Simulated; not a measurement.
Input and command of a calculation (plane waves; scalar-relativistic PAW potentials unless the input names others):

```yaml
crystal:
  lattice:
    - [2.7639526749, 0.0, 0.0]
    - [-1.3819763375, 2.3936532313, 0.0]
    - [0.0, 0.0, 32.0]
  atoms:
    - { symbol: Ni, position: [0.0, 0.0, 0.5], spin: 1.01 }
    - { symbol: O, position: [0.3333333333, 0.6666666667, 0.5348973852], spin: 0.39 }
    - { symbol: O, position: [0.3333333333, 0.6666666667, 0.4651026148], spin: 0.39 }
  periodic: [true, true, false]
basis:
  ecutwfc: 420
kpoints:
  mp_grid: { grid: [18, 18, 1] }
hamiltonian:
  xc: pbe
  dispersion: d3bj
scf:
  occupations: { method: gaussian, width: 0.1 }
  max_iter: 2
output:
  forces: true
  eigenvalues: true
  stress: true
magnetization:
  spin_polarized: true
```

```bash
dft run input.yaml --threads 2 --pin off --max-ram 5120MiB --backend cpu --events-out ev --progress --plain --runs-dir out
```

Abridged log:
```
Basis set: ecut = 420 eV, 4145 PW (Γ), exchange–correlation on 40×40×432 points (8 copies of the dense FFT grid, shifted against one another)
Bands: 20, of which v1, the nominal top of the filled ones, is band 15 counted from 1 (14 counted from 0)
Symmetry: 12 space group operations
k-points: 37 of 324 (time reversal used)
SCF iter   1: F=—  HF=-6967.179771 eV  |F-HF|=—  |Δ(HF+E_count)|=         —  Δρ=3.48e-2 (↑1.99e-2 ↓3.48e-2) dr2=3.05e0  dr2_m=7.06e-1  M=2.190 μB ∫|m|=2.198 μB  β_m=0.30  ethr=3.10e-3  ⟨swp⟩=10.4  Hψ=23692  notcnv=0
Mixer restart at iter 1: flushing history
spin=Collinear: LDOS preconditioning applied to the charge; magnetization (m = ρ↑ − ρ↓) channel mixes plain (no charge-response kernel on spin).
SCF iter   2: F=—  HF=-6968.624399 eV  |F-HF|=—  |Δ(HF+E_count)|=    1.44e0  Δρ=1.97e-2 (↑1.15e-2 ↓1.97e-2) dr2=1.21e0  dr2_m=1.71e-1  M=2.038 μB ∫|m|=2.049 μB  β_m=0.48  ethr=3.10e-3  ⟨swp⟩=10.2  Hψ=14399  notcnv=0
```

Q: Find the fault.

A: The fault is too few SCF iterations (scf.max_iter: not typed → 2, the first being the value of the sound run). Setting it back cures it. The log, from which this was withheld above, says: «Error: did not converge after 2 iterations: dr2 = 1.21e0 (threshold 1.00e-7), under the density mixer `msr1`, which `scf.mixing.algorithm: auto` chose by the deck's other keys (type `scf.mixing.algorithm: msr1` to keep it); raise `scf.max_iter`, which need not help a stalled SCF, or adjust the mixing (`scf.mixing`) or, under a smearing, its width (`scf.occupations.width` …» The run stopped without converging. A reference run from the same start on usual settings converged with largest force 0.000 eV/Å, no gap on the mesh.

It took 13 s on 2 threads of Intel(R) Xeon(R) Platinum 8375C CPU @ 2.90GHz (Ice Lake) (shared host), peak memory 0.59 GiB.